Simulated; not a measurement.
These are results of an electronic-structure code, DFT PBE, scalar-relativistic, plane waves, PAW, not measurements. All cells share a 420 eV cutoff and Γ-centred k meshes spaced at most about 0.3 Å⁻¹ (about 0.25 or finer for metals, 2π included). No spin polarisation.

Each guess is relaxed in cell and atoms at zero pressure, on a coarse mesh first where it starts far from rest and then on a converged one. The steps can't lower the symmetry of the start, but it can rise. Energies are static (0 K, no zero-point motion).

Two unrelaxed guesses for Hf2WS2:

A.

Space group P-3m1 (No. 164). a = 4.175 Å, b = 4.175 Å, c = 6.804 Å, α = 90.00°, β = 90.00°, γ = 120.00°
| atom | site | symmetry | x | y | z |
| --- | --- | --- | --- | --- | --- |
| Hf | 2c | 3m. | 0.0000 | 0.0000 | 0.1906 |
| W | 1b | -3m. | 0.0000 | 0.0000 | 0.5000 |
| S | 2d | 3m. | 0.3333 | 0.6667 | 0.0377 |

B.

Space group I4/mmm (No. 139). a = 3.964 Å, b = 3.964 Å, c = 12.871 Å, α = 90.00°, β = 90.00°, γ = 90.00°
| atom | site | symmetry | x | y | z |
| --- | --- | --- | --- | --- | --- |
| Hf | 4e | 4mm | 0.5000 | 0.5000 | 0.1544 |
| W | 2a | 4/mmm | 0.0000 | 0.0000 | 0.0000 |
| S | 4e | 4mm | 0.0000 | 0.0000 | 0.1327 |

Problem. Where do they end, and which end is lower?

Solution. B ends lower, by 0.82 eV/atom. A: P-3m1 at 20.5 Å³/atom → P-3m1 at 23.1 Å³/atom; B: I4/mmm at 20.2 Å³/atom → I4/mmm at 19.0 Å³/atom. Counting S atoms around Hf and W (those within 1.25 times the shortest such distance or 1.15 times the sum of covalent radii; the shortest distance is added where it is long for a bond), the end of A has Hf 3, W 6 from 4.5 Å and the end of B has Hf 4, W 2. End of A. Conventional cell: a = 3.384 Å, c = 11.621 Å. Around Hf lie 3 S at 2.46 Å and 1 W at 2.55 Å; around W lie 2 Hf at 2.55 Å; S is surrounded by 3 Hf at 2.46 Å. End of B. Conventional cell: a = 3.426 Å, c = 16.180 Å. Around Hf lie 4 S at 2.61 Å, 4 W at 2.92 Å and 5 Hf at 3.26–3.43 Å; W is surrounded by 2 S at 2.62 Å, 8 Hf at 2.92 Å and 4 W at 3.43 Å; around S lie 4 Hf at 2.61 Å and 1 W at 2.62 Å.

Ends held by symmetry can be saddle points. Weakly bound directions are ill-defined at this level, which has no dispersion term (P-3m1), and this can change margins and order among such cells. These runs have no spin–orbit coupling, which can matter for Hf and W.
